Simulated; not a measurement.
Input

```yaml
crystal:
  lattice:
    - [2.8818641736, 0.0, 0.0]
    - [-1.4409320868, 2.4957675846, 0.0]
    - [0.0, 0.0, 5.6383707493]
  atoms:
    - { symbol: Cd, position: [0.3333333333, 0.6666666667, 0.25] }
    - { symbol: Cd, position: [0.6666666667, 0.3333333333, 0.75] }
hamiltonian:
  xc: lda
  pseudopotentials:
    kind: paw_fr
    paw:
      Cd: "pseudopotentials/Cd.paw"
basis:
  ecutwfc: 420
  fft_grid_basis: typed
kpoints:
  mp_grid: { grid: [13, 13, 6], shift: [0, 0, 0] }
magnetization:
  noncollinear: true
  spin_orbit: true
scf:
  occupations: { method: fermi_dirac, width: 0.1 }
```

and its output:

```
Warning: the record states the generating functional pbe (its physics header spells it `PBE`), which answers neither for hamiltonian.xc's functional nor for the lda family's — results may be inconsistent (PPs are generated against a specific XC)
Engine: dft, x86_64-unknown-linux-gnu
Pseudopotentials: kind: paw_fr
Pseudopotential: Cd, paw_fr, valence charge 20, recommended cutoff 420 eV (normal) 
Functional definition: SPW92
  exchange = slater_x
  correlation = pw_c
non-collinear run that drives no moment, with spin-orbit: no starting moment large enough to seed its density (crystal.atoms[].spin), no starting occupations that ask for one, no magnetisation constraint and no magnetic field, so the semilocal B_xc is pinned to zero
Crystal: 2 atoms, lattice volume = 40.554 Å³
Basis set: ecut = 420 eV, 799 PW (Γ)
Bands: 48, of which v1, the nominal top of the filled ones, is band 40 counted from 1 (39 counted from 0)
Symmetry: 24 space group operations + 24 with time reversal
Magnetic group: BNS 194.264 (UNI 1494), of the structure as read, at distance tolerance 3.4e-5 Å
k-points: 84 of 1014
Projection manifold: j_resolved (fully-relativistic pseudo-atomic orbitals)
Non-local potential: Cd, projectors of the file, l = 0: 3, l = 1: 4, l = 2: 4, l = 3: 2
PAW form: soft (Blöchl's): semilocal exchange-correlation on the pseudo side does not see the compensation charge
PAW frozen core: Cd, regenerated for the run's functional, and the local potential with it (the file was generated under x = pbe(κ = 0.804, μ = 0.2195149727645171), c = pbe(β = 0.06672455060314922))
PAW one-centre angular grid: Cd, 590 points (default); XC on 64 Gauss nodes
Initial density: superposition of atomic densities (chi_scale 0.1, normalization cell)
Initial wavefunctions: pseudopotential atomic-orbital guess
Functional: x = slater, c = lda
SCF iter   1: F=—  HF=-16241.251447 eV  |F-HF|=—  |Δ(HF+E_count)|=         —  Δρ=3.99e-2  dr2=7.21e-1  dr2_m=0.00e0 (ungated)  ethr=3.10e-3  |M|=0.00e0 ∫|m|=0.00e0 μB  |m|>n=0.0e0 m-floor=0.0e0 τ_xc=0.0e0  β_m=0.30  ⟨swp⟩=9.1  Hψ=9713  notcnv=0  defer=30
spin=Noncollinear: Kerker preconditioning applied to the charge; magnetization (m_x, m_y, m_z) channels mix plain (no charge-response kernel on spin).
SCF iter   2: F=—  HF=-16241.113843 eV  |F-HF|=—  |Δ(HF+E_count)|=   1.38e-1  Δρ=2.70e-2  dr2=3.54e-1  dr2_m=0.00e0 (ungated)  ethr=1.80e-3  |M|=0.00e0 ∫|m|=0.00e0 μB  |m|>n=0.0e0 m-floor=0.0e0 τ_xc=0.0e0  β_m=0.62  ⟨swp⟩=2.0  Hψ=2574  notcnv=0  defer=170
SCF iter   3: F=—  HF=-16240.991664 eV  |F-HF|=—  |Δ(HF+E_count)|=   1.22e-1  Δρ=7.12e-3  dr2=1.14e-2  dr2_m=0.00e0 (ungated)  ethr=8.84e-4  |M|=0.00e0 ∫|m|=0.00e0 μB  |m|>n=0.0e0 m-floor=0.0e0 τ_xc=0.0e0  β_m=0.80  ⟨swp⟩=2.0  Hψ=3187  notcnv=0  defer=170
SCF iter   4: F=—  HF=-16240.990913 eV  |F-HF|=—  |Δ(HF+E_count)|=   7.52e-4  Δρ=1.55e-3  dr2=1.12e-3  dr2_m=0.00e0 (ungated)  ethr=2.84e-5  |M|=0.00e0 ∫|m|=0.00e0 μB  |m|>n=0.0e0 m-floor=0.0e0 τ_xc=0.0e0  β_m=0.90  ⟨swp⟩=2.9  Hψ=3972  notcnv=0  defer=174
SCF iter   5: F=—  HF=-16240.990674 eV  |F-HF|=—  |Δ(HF+E_count)|=   2.38e-4  Δρ=4.18e-4  dr2=5.99e-5  dr2_m=0.00e0 (ungated)  ethr=2.80e-6  |M|=0.00e0 ∫|m|=0.00e0 μB  |m|>n=0.0e0 m-floor=0.0e0 τ_xc=0.0e0  β_m=0.95  ⟨swp⟩=2.0  Hψ=2905  notcnv=0  defer=174
SCF iter   6: F=—  HF=-16240.990666 eV  |F-HF|=—  |Δ(HF+E_count)|=   8.57e-6  Δρ=8.67e-5  dr2=2.64e-6  dr2_m=0.00e0 (ungated)  ethr=1.50e-7  |M|=0.00e0 ∫|m|=0.00e0 μB  |m|>n=0.0e0 m-floor=0.0e0 τ_xc=0.0e0  β_m=0.98  ⟨swp⟩=2.1  Hψ=2998  notcnv=0  defer=174
SCF iter   7: F=—  HF=-16240.990666 eV  |F-HF|=—  |Δ(HF+E_count)|=   4.02e-8  Δρ=2.03e-5  dr2=1.68e-7  dr2_m=0.00e0 (ungated)  ethr=6.61e-9  |M|=0.00e0 ∫|m|=0.00e0 μB  |m|>n=0.0e0 m-floor=0.0e0 τ_xc=0.0e0  β_m=0.99  ⟨swp⟩=2.5  Hψ=3615  notcnv=0  defer=174
SCF iter   8: F=-16240.990666 eV  HF=-16240.990666 eV  |F-HF|=2.65e-9  |Δ(HF+E_count)|=   1.23e-8  Δρ=3.70e-6  dr2=6.21e-9  dr2_m=0.00e0 (ungated)  ethr=2.50e-10  |M|=0.00e0 ∫|m|=0.00e0 μB  |m|>n=0.0e0 m-floor=0.0e0 τ_xc=0.0e0  ⟨swp⟩=2.0  Hψ=4035  notcnv=0
SCF 1 converged in 8 iterations: F = -16240.990666 eV  dr2 = 6.21e-9
SCF converged after 8 iterations
Magnetization: |M| = 0.0000 μB,  M = (+0.0000, +0.0000, +0.0000) μB
Absolute magnetization: 0.0000 μB (∫|m|)
  site 0: m = (+0.0000, +0.0000, +0.0000) μB, |m| = 0.0000 μB  (R = 1.19 Å)
  site 1: m = (+0.0000, +0.0000, +0.0000) μB, |m| = 0.0000 μB  (R = 1.19 Å)
Free energy (F): -16240.990666 eV
Harris-Foulkes:  -16240.990666 eV  (|F-HF|=2.65e-9)
Internal energy: -16240.976168 eV  (E = F + TS)
E sigma→0 (E₀):  -16240.983417 eV
Entropy (-TS):   -0.014498 eV (-7.249 meV/atom)
Fermi energy:    15.392987 eV
--- Per-component energies (eV) ---
  E_band       = -759.655185
  E_kinetic    = 1011.833699
  E_local      = -5704.405392  (includes V_loc(G=0)·N_el)
  E_nonlocal   = 74.766876
  E_hartree    = 2689.814610
  E_xc         = -353.125776
  E_vxc        = -445.504160  (∫ρ·V_xc dr)
  E_paw        = -7894.582910  (= ΣΔE_a)
  E_vpaw       = -1075.980223  (= ΣTr[D̂ρ^β])
  E_aug_tail   = 0.000021  (compensation charges beyond the density's cutoff)
  E_ewald      = -6066.819687
  E_core_change = 1.542391  (= ΣΔE_core)
  E_smearing   = -0.014498  (= −TS)
  E_closure    = -0.000000  (closes the sum)
  Σ components = -16240.990666   (vs F -16240.990666, Δ=0.00e0)
```

Time and hardware: the run behind this (2 atoms in its input) took 20 s of wall time on one thread (processor not recorded). The program was a development build.
